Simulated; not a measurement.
ThSi (rocksalt structure)

Method: PBEsol, scalar-relativistic; no spin polarisation; PAW, 420 eV, 10×10×10 k-mesh, Gaussian smearing of 0.05 eV. The datasets are the program's generated set soft_2.

```
Th Si
1.0
     0.00000    2.98369    2.98369
     2.98369    0.00000    2.98369
     2.98369    2.98369    0.00000
Th Si
1 1
Direct
  0.50000 0.50000 0.50000
  0.00000 0.00000 0.00000
```

This is a trial structure; measured cells of the compound in the Crystallography Open Database are in space group Pnma.

The cell above was scaled in volume, its shape and atoms being fixed by the lattice's symmetry. Energies are counted from the cell above.

The cell is relaxed to zero pressure at this level.

```csv
V (Å³/atom),ΔE (meV/atom),P from the stress (GPa)
25.500,13.37,4.14
26.031,3.25,1.97
26.562,0.00,-0.01
27.093,3.03,-1.80
27.625,11.75,-3.43
```

**Question.** Do the energies and the pressures agree? Compare −ΔE/ΔV between neighbouring points (1 meV/Å³ = 0.1602 GPa) with the mean of their pressures.

**Answer.** 
```
interval (Å³/atom)  −ΔE/ΔV (GPa)  mean P (GPa)
    25.50 to 26.03           3.1           3.1
    26.03 to 26.56           1.0           1.0
    26.56 to 27.09          -0.9          -0.9
    27.09 to 27.62          -2.6          -2.6
```
They differ by 0.01 GPa at most.

**Question.** What do the two routes give for V0, B0 and B0′?

**Answer.** A third-order Birch–Murnaghan fit of the energies: V0 = 26.56 Å³/atom, B0 = 94 GPa, B0′ = 3.7. A polynomial of P in ln V, with B = −dP/d ln V at P = 0: V0 = 26.56 Å³/atom, B0 = 94 GPa, B0′ = 3.8.

B0·V0 = 94.4 GPa × 26.56 Å³ = 15.64 eV/atom sets the scale: near the minimum ΔE ≈ ½ B0 V0 x², with x = V/V0 − 1, and a pressure of 0.9 GPa squeezes the volume by about 1 %. At the ends of the curve: x = −4.0 % predicts 12.5 meV/atom and the run gives 13.4; x = +4.0 % predicts 12.5 meV/atom and the run gives 11.7. The curve is steeper than the parabola on the compressed side and flatter on the expanded side: the bulk modulus rises with pressure.

Scalar-relativistic only: spin–orbit splittings of the heavy atoms' levels are missing. The run is a metal.

Timing: 5 of the runs behind this (PBEsol single point; inputs of 2 atoms) needed 0.61 to 1.5 s of wall time each (median 0.62 s), on 4 threads (processor not recorded). The program was a development build.
